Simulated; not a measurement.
A zone-centre phonon calculation by perturbation theory of a 12-atom cell of TiSn3O8 built on tetragonal HfO2 (relaxed group Pmm2) (no longer in that coordination) with a PAW code, at the level PBEsol. The geometry is the PBEsol minimum.

```yaml
crystal:
  lattice:
    - [3.3922593201, 0.0, 0.0]
    - [0.0, 7.2536366073, 0.0]
    - [0.0, 0.0, 5.3558794328]
  atoms:
    - { symbol: Sn, position: [0.5, 0.2522019801, 0.4861593688] }
    - { symbol: Sn, position: [0.0, 0.0, 0.0088535683] }
    - { symbol: O, position: [0.5, 0.0, 0.3098072058] }
    - { symbol: O, position: [0.0, 0.2565911562, 0.1739042017] }
    - { symbol: O, position: [0.0, 0.2655478195, 0.6853557988] }
    - { symbol: O, position: [0.5, 0.0, 0.8056820649] }
    - { symbol: Sn, position: [0.5, 0.7477980199, 0.4861593688] }
    - { symbol: Ti, position: [0.0, 0.5, 0.0085151652] }
    - { symbol: O, position: [0.5, 0.5, 0.3186640917] }
    - { symbol: O, position: [0.0, 0.7434088438, 0.1739042017] }
    - { symbol: O, position: [0.0, 0.7344521805, 0.6853557988] }
    - { symbol: O, position: [0.5, 0.5, 0.8576391657] }
kpoints:
  mp_grid: { grid: [6, 4, 4] }
hamiltonian:
  xc: pbesol
scf:
  occupations: { method: fixed }
phonons:
  method: dfpt
  dielectric: true
  qpoints: [[0, 0, 0]]
  rigid_motions: translations
```

In the abridged output below, numbers in square brackets stand for lines, or ends of lines, that were taken out.
```
Functional definition: PBEsol
Crystal: 12 atoms, lattice volume = 131.788 Å³
[1]
Bands: 63, of which v1, the nominal top of the filled ones, is band 51 counted from 1 (50 counted from 0)
Symmetry: 4 space group operations
k-points: 52 of 96 (irreducible under 1 space group operation, time reversal used)
SCF converged after 14 iterations
Free energy (F): -24812.782976 eV
Fermi energy:    10.232271 eV
--- Band table (eV; the first three rows and the last of 52) ---
  k-point 0: bands = […, 9.1514, 9.1848, 9.5576, 9.8683, 9.8815, 10.1607, 12.0200, 13.2857, 13.3670, 14.4008, …]
  k-point 1: bands = […, 8.9499, 9.1002, 9.2636, 9.4570, 9.8879, 10.1968, 12.8993, 13.3351, 13.3927, 14.5689, …]
  k-point 2: bands = […, 8.7395, 8.8275, 8.9731, 9.1052, 9.9069, 10.2323, 13.3820, 13.3888, 13.8578, 14.3728, …]
  k-point 51: bands = […, 9.0548, 9.2821, 9.4060, 9.5295, 9.5812, 9.7286, 13.3175, 14.0459, 14.1619, 14.2715, …]
--- Phonons (Γ-DFPT): 27 representative perturbations + reference ---
  Γ frequencies (cm⁻¹): -36.36 0.00 0.00 0.00 85.19 99.44 107.99 109.55 124.27 129.40 139.17 217.40 246.65 251.35 265.74 270.98 280.69 307.24 331.10 348.44 366.98 368.16 372.86 405.13 478.02 493.08 542.15 550.68 566.57 593.65 606.29 652.34 657.42 680.25 688.37 732.58
  ε∞ (high-frequency dielectric tensor):
[2]
  Born effective charges Z* (e; rows j = field, columns β = displacement):
    site 0:
[3]
    site 1:
[4]
    site 2:
[5]
    site 3:
[6]
    site 4:
[7]
    site 5:
[8]
    site 6:
[9]
    site 7:
[10]
    site 8:
[11]
    site 9:
[12]
    site 10:
[13]
    site 11:
[14]
  ε∞ is read to err by 3.7e-2, Z* by 4.2e-2 e
  optical modes at Γ without the LO–TO term, one row a degenerate level:
      ω (cm⁻¹)  modes    IR ((D/Å)²/amu)
        -36.36      1            25.4032
         85.19      1            19.8520
         99.44      1             0.0000
        107.99      1            17.4602
        109.55      1             1.3114
        124.27      1             0.1625
        129.40      1             1.7690
        139.17      1             0.1280
        217.40      1             0.9758
        246.65      1             2.5160
        251.35      1             0.2569
        265.74      1             0.3236
        270.98      1             2.4107
        280.69      1             1.3357
        307.24      1             0.0000
        331.10      1            56.4284
        348.44      1             4.8871
        366.98      1             1.0603
        368.16      1             1.7055
        372.86      1             0.0693
        405.13      1             9.2637
        478.02      1            81.8454
        493.08      1            45.5446
        542.15      1             0.0601
        550.68      1            11.6383
        566.57      1             0.0812
        593.65      1             0.1988
        606.29      1             9.0378
        652.34      1             0.0000
        657.42      1             0.1275
        680.25      1             0.1726
        688.37      1             0.2524
        732.58      1             2.1057
  optical modes at Γ + LO–TO along q̂ = [1.0000, 0.0000, 0.0000]:
      ω (cm⁻¹)  modes    IR ((D/Å)²/amu)
        -36.36      1            25.4032
         97.29      1             0.0203
         99.44      1             0.0000
        109.55      1             1.3114
        124.27      1             0.1625
        128.04      1             0.0102
        139.17      1             0.1280
        217.40      1             0.9758
        229.69      1             6.2702
        246.65      1             2.5160
        251.35      1             0.2569
        267.64      1             0.4801
        270.98      1             2.4107
        280.69      1             1.3357
        307.24      1             0.0000
        331.10      1            56.4284
        348.44      1             4.8871
        366.98      1             1.0603
        368.16      1             1.7055
        372.95      1             0.0100
        405.13      1             9.2637
        493.08      1            45.5446
        542.15      1             0.0601
        550.68      1            11.6383
        566.57      1             0.0812
        588.13      1             6.1606
        593.65      1             0.1988
        652.34      1             0.0000
        657.42      1             0.1275
        680.25      1             0.1726
        686.74      1             2.9778
        732.58      1             2.1057
        733.41      1           114.6806
  optical modes at Γ + LO–TO along q̂ = [0.0000, 1.0000, 0.0000]:
      ω (cm⁻¹)  modes    IR ((D/Å)²/amu)
         85.19      1            19.8520
         99.44      1             0.0000
        105.06      1             0.0811
        107.99      1            17.4602
        124.27      1             0.1625
        129.40      1             1.7690
        138.53      1             0.0304
        190.57      1             5.4272
        217.40      1             0.9758
        246.65      1             2.5160
        252.52      1             0.1700
        265.74      1             0.3236
        270.98      1             2.4107
        285.42      1             0.6558
        307.24      1             0.0000
        331.10      1            56.4284
        357.73      1             0.8993
        368.16      1             1.7055
        371.11      1             0.9300
        372.86      1             0.0693
        405.13      1             9.2637
        478.02      1            81.8454
        536.92      1             1.7190
        542.15      1             0.0601
        566.57      1             0.0812
        593.65      1             0.1988
        606.29      1             9.0378
        652.34      1             0.0000
        657.42      1             0.1275
        666.91      1            47.8474
        683.71      1            13.2777
        688.37      1             0.2524
        746.66      1            22.8057
  optical modes at Γ + LO–TO along q̂ = [0.0000, 0.0000, 1.0000]:
      ω (cm⁻¹)  modes    IR ((D/Å)²/amu)
        -36.36      1            25.4032
         85.19      1            19.8520
         99.44      1             0.0000
        107.99      1            17.4602
        109.55      1             1.3114
        124.84      1             0.0141
        129.40      1             1.7690
        139.17      1             0.1280
        218.77      1             0.0410
        249.48      1             0.0858
        251.35      1             0.2569
        265.74      1             0.3236
        273.35      1             0.0753
        280.69      1             1.3357
        307.24      1             0.0000
        348.44      1             4.8871
        366.79      1             0.0633
        366.98      1             1.0603
        372.86      1             0.0693
        394.08      1             0.7531
        478.02      1            81.8454
        493.08      1            45.5446
        541.39      1             1.2672
        550.68      1            11.6383
        563.52      1            12.6456
        576.52      1            41.0441
        598.70      1            16.5800
        606.29      1             9.0378
        652.34      1             0.0000
        658.36      1             1.3608
        680.25      1             0.1726
        688.37      1             0.2524
        732.58      1             2.1057
```

Q: What stood in the gaps? They hold the Born charges, ε∞ (with the ionic part, where printed), cutoff and plane waves at Γ.

A:
```
[1]
Basis set: ecut = 420 eV, 2579 PW (Γ)
[2]
        6.415210     0.000000     0.000000
        0.000000     5.805928     0.000000
        0.000000     0.000000     5.455143
[3]
         4.35670    0.00000    0.00000
         0.00000    4.29798   -0.25909
         0.00000   -0.10109    4.64511
[4]
         4.45251    0.00000    0.00000
         0.00000    4.89567    0.00000
         0.00000    0.00000    4.23133
[5]
        -1.95712    0.00000    0.00000
         0.00000   -2.91489    0.00000
         0.00000    0.00000   -2.35763
[6]
        -1.82181    0.00000    0.00000
         0.00000   -3.26668    0.45385
         0.00000    0.44799   -2.13549
[7]
        -2.47887    0.00000    0.00000
         0.00000   -1.80723   -0.06371
         0.00000   -0.10628   -2.33714
[8]
        -2.42599    0.00000    0.00000
         0.00000   -1.97261    0.00000
         0.00000    0.00000   -2.24144
[9]
         4.35670    0.00000    0.00000
         0.00000    4.29798    0.25909
         0.00000    0.10109    4.64511
[10]
         7.49798    0.00000    0.00000
         0.00000    5.20981    0.00000
         0.00000    0.00000    3.80106
[11]
        -2.12718    0.00000    0.00000
         0.00000   -2.26667    0.00000
         0.00000    0.00000   -1.98575
[12]
        -1.82181    0.00000    0.00000
         0.00000   -3.26668   -0.45385
         0.00000   -0.44799   -2.13549
[13]
        -2.47887    0.00000    0.00000
         0.00000   -1.80723    0.06371
         0.00000    0.10628   -2.33714
[14]
        -5.55224    0.00000    0.00000
         0.00000   -1.39947    0.00000
         0.00000    0.00000   -1.79253
```

One optical level at Γ is imaginary (36i cm⁻¹, printed negative). By the program's warning the force constants, and with them frequencies and ε⁰, aren't converged on this mesh, so whether the cell is unstable needs a finer one. The clamped-ion dielectric constant comes out as 6.42, 5.81 and 5.46 along x, y and z. Born charges, averaged over directions: Sn +4.43 to +4.53, O -2.91 to -2.13, Ti +5.50 e. The program notes that the ground state's band table doesn't vouch for all the bands that the response reads.

Q: It ran on 1 × NVIDIA H100 80GB HBM3 with 2 threads of AMD EPYC 7R13 Processor (Zen 3), with other jobs on the host, load about 0.8 per core. About how long did it take, and what peak of host memory did it reach?

A: About 84 s, with a peak of 3.4 GiB.

The calculation is spin-unpolarised, and the structure need not be a phase that has been made.

No spin-orbit coupling is included; it can move band edges with weight on the heavy atoms by tenths of an eV.
